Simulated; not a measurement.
# Structure relaxation of KTe

All numbers below come from an electronic-structure code, DFT PBE, scalar-relativistic, plane waves, PAW. Cutoff 420 eV, Γ-centred k mesh, Gaussian smearing, no spin polarisation in the final step.

This is the end of a relaxation of cell and atoms.

```yaml
crystal:
  lattice:
    - [9.76806, 0.00000, 0.00000]
    - [0.00000, 5.89616, 0.00000]
    - [0.00000, 0.00000, 6.21581]
  atoms:
    - { symbol: K, position: [0.18300, 0.25000, 0.08212] }
    - { symbol: K, position: [0.81700, 0.75000, 0.91788] }
    - { symbol: K, position: [0.31700, 0.75000, 0.58212] }
    - { symbol: K, position: [0.68300, 0.25000, 0.41788] }
    - { symbol: Te, position: [0.02086, 0.25000, 0.56963] }
    - { symbol: Te, position: [0.97914, 0.75000, 0.43037] }
    - { symbol: Te, position: [0.47914, 0.75000, 0.06963] }
    - { symbol: Te, position: [0.52086, 0.25000, 0.93037] }
```

Formation energies are uncorrected and refer to the elements' standard structures at the same level.

(1) What space group does it have?

(2) What is its formation energy per atom?

(3) Is it a metal?

Results:

(1) Pnma (No. 62). Conventional cell: a = 9.768 Å, b = 5.896 Å, c = 6.216 Å. K has 3 Te at 3.42–3.56 Å; around Te lie 2 Te at 3.10 Å and 3 K at 3.42–3.56 Å.

(2) -0.78 eV/atom.

(3) Yes, bands cross the Fermi level on the 4×8×6 mesh.

The final run used a 4×8×6 mesh on its 8-atom cell and 0.10 eV smearing. The k mesh leaves about 4 meV/atom of noise in metals. Spin–orbit coupling is left out. The cell came from a trial start, so KTe may not exist in this structure.

Time and hardware: 4 timed runs behind this took 4.4 s to 17 min of wall time each, on one thread of Arm Neoverse V1 (where recorded). Of these: PBE single point, 25 s; PBE cell relaxation, 17 min. Launch command of the longest: `dft run input.yaml --threads 1 --pin off --max-ram 2560MiB --backend cpu --events-out ev --progress --plain --runs-dir out`. This isn't a like-for-like benchmark. Some hosts were shared with other jobs. The program was a development build.
